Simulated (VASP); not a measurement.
# Mn₃Sn: energy at fixed spin moment

Mn₃Sn, Fm-3m (no. 225), 4 atoms in the cell. PBE, fixed spin moment; PAW potentials Sn_d, Mn_pv (PBE set).

Volume against the source cell: 1.

## Input

INCAR.step1:
```
SYSTEM = Mn3Sn
PREC = Accurate
ENCUT = 450
EDIFF = 1E-7
NELM = 200
ALGO = Normal
ISMEAR = 1
SIGMA = 0.1
LREAL = .FALSE.
LASPH = .TRUE.
LMAXMIX = 4
LORBIT = 11
LWAVE = .FALSE.
LCHARG = .FALSE.
GGA = PE
ISPIN = 2
ISIF = 2
NUPDOWN = 0.0
MAGMOM = 0 0 0 0
```

INCAR.step2, as INCAR.step1 but for:
```
- NUPDOWN = 0.0
- MAGMOM = 0 0 0 0
+ NUPDOWN = 1.5
+ MAGMOM = 0 0.5 0.5 0.5
```

INCAR.step3 to INCAR.step9 change the same tags again: MAGMOM = 0 1 1 1, 0 1.5 1.5 1.5, 0 2 2 2, 0 2.5 2.5 2.5, 0 3 3 3, 0 3.5 3.5 3.5, 0 4 4 4; NUPDOWN = 3.0, 4.5, 6.0, 7.5, 9.0, 10.5, 12.0.

INCAR.step10, as INCAR.step9 but for:
```
- NUPDOWN = 12.0
```

KPOINTS:
```
k-points
0
Gamma
  12 12 12
```

POSCAR:
```
Mn3Sn
1.0
    0.0000000000      3.0604960000      3.0604960000
    3.0604960000      0.0000000000      3.0604960000
    3.0604960000      3.0604960000      0.0000000000
Sn Mn
1 3
Direct
    0.0000000000      0.0000000000      0.0000000000
    0.5000000000      0.5000000000      0.5000000000
    0.2500000000      0.2500000000      0.2500000000
    0.7500000000      0.7500000000      0.7500000000
```

Commands (each step's output is kept before the next begins):
```
cat potpaw_PBE.64/Sn_d/POTCAR potpaw_PBE.64/Mn_pv/POTCAR > POTCAR
cp INCAR.step1 INCAR
mpirun -np 4 vasp_std > vasp.out
rm WAVECAR CHG
cp INCAR.step2 INCAR
mpirun -np 4 vasp_std > vasp.out
rm WAVECAR CHG
cp INCAR.step3 INCAR
mpirun -np 4 vasp_std > vasp.out
rm WAVECAR CHG
cp INCAR.step4 INCAR
mpirun -np 4 vasp_std > vasp.out
rm WAVECAR CHG
cp INCAR.step5 INCAR
mpirun -np 4 vasp_std > vasp.out
rm WAVECAR CHG
cp INCAR.step6 INCAR
mpirun -np 4 vasp_std > vasp.out
rm WAVECAR CHG
cp INCAR.step7 INCAR
mpirun -np 4 vasp_std > vasp.out
rm WAVECAR CHG
cp INCAR.step8 INCAR
mpirun -np 4 vasp_std > vasp.out
rm WAVECAR CHG
cp INCAR.step9 INCAR
mpirun -np 4 vasp_std > vasp.out
rm WAVECAR CHG
cp INCAR.step10 INCAR
mpirun -np 4 vasp_std > vasp.out
```

## Result

- Moment at the minimum, by a parabola in the squared moment through the lowest point and its neighbours (muB per cell): 7.33
- Energy there by the same parabola, against the smallest moment (meV/atom): -208.4
- Moment left free (muB per cell): 7.13

Energy at fixed total moment:

| Moment (muB per cell) | Energy (meV/atom) | Pressure (GPa) |
|---|---|---|
| 0.00 | 0.0 | -15.9 |
| 1.50 | -10.8 | -12.5 |
| 3.00 | -184.9 | -11.4 |
| 4.50 | -158.3 | -9.8 |
| 6.00 | -184.0 | -3.8 |
| 7.50 | -207.9 | 1.7 |
| 9.00 | -150.4 | 8.1 |
| 10.50 | -38.5 | 17.3 |
| 12.00 | 233.1 | 29.1 |

Limits: Only the total moment is fixed, so points can lie on different arrangements of the site moments; meshes differ slightly between volumes.

VASP 6.6.1 took 468 s on 4 cores (Intel Xeon 6975P-C (Granite Rapids)), a shared host.
